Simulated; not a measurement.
A trial cell of PdC2, before relaxation:

```
Pd C
1.0
     1.35219    0.78068    6.78787
    -1.35219    0.78068    6.78787
     0.00000   -1.56137    6.78787
Pd C
1 2
Direct
  0.00000 0.00000 0.00000
  0.39729 0.39729 0.39729
  0.60271 0.60271 0.60271
```

These are results of DFT PBE, scalar-relativistic, plane waves, PAW, not measurements. Cutoff 420 eV, Gaussian smearing, Γ-centred meshes. Cell and atoms relax first on a coarse mesh and then on a finer one. In between, the cell is made exact in the group found at 0.06 Å. In metals the finer mesh still leaves noise of several meV/atom or more. The steps can't lower the symmetry of their start. No spin polarisation in the relaxation; trial moments died out in a coarse test.

A guess keeps its type if space group and coordination stay and the shape of the cell changes little (axis ratios within about 15 %, angles within 6°); the volume may change.

Q: Does this structure survive the relaxation?

A: It doesn't keep its type. The symmetry stays R-3m (No. 166). The volume per atom shrinks by 26.7 %, from 14.3 to 10.5 Å³. The shortest distance goes from 2.03 Å (Pd–C) to 1.31 Å (C–C). The ratio c/a of the conventional cell changes by a factor of 0.47. Counting neighbours within 15 % of an atom's shortest distance, the start has C 3, Pd 6 and the end C 1, Pd 6. In detail, at the end around Pd lie 6 C at 2.17 Å; C is surrounded by 1 C at 1.31 Å and 3 Pd at 2.17 Å.

```
Pd C
1.0
     1.57342    0.90841    3.67635
    -1.57342    0.90841    3.67635
     0.00000   -1.81682    3.67635
Pd C
1 2
Direct
  0.00000 0.00000 0.00000
  0.44060 0.44060 0.44060
  0.55940 0.55940 0.55940
```

Formation energies are uncorrected and refer to the elements' standard structures at the same level.

Q: At what energy does it end?

A: +1.06 eV/atom. The separate elements lie lower, so it is unstable against them.

The last run used an 18×18×18 mesh for its 3-atom cell and Gaussian smearing of 0.10 eV. The reference form of C is held partly by dispersion forces, which this level lacks. A later test with randomly moved atoms came back to the same energy, though modes that don't fit the test's cell weren't probed.

Wall time of the runs with 3 atoms in the input, where recorded: PBE single point (2 runs), 4.2 to 7.3 s each; PBE cell relaxation (2 runs), 90 s to 4.3 min each. They ran on one thread of Intel Xeon at 2.5 GHz (Skylake/Cascade Lake). Launch command: `dft run input.yaml --threads 1 --pin off --max-ram 2560MiB --backend cpu --events-out ev --progress --plain --runs-dir out`. Each time covers all that its run computed. The hosts were shared with other jobs. The program was a development build.
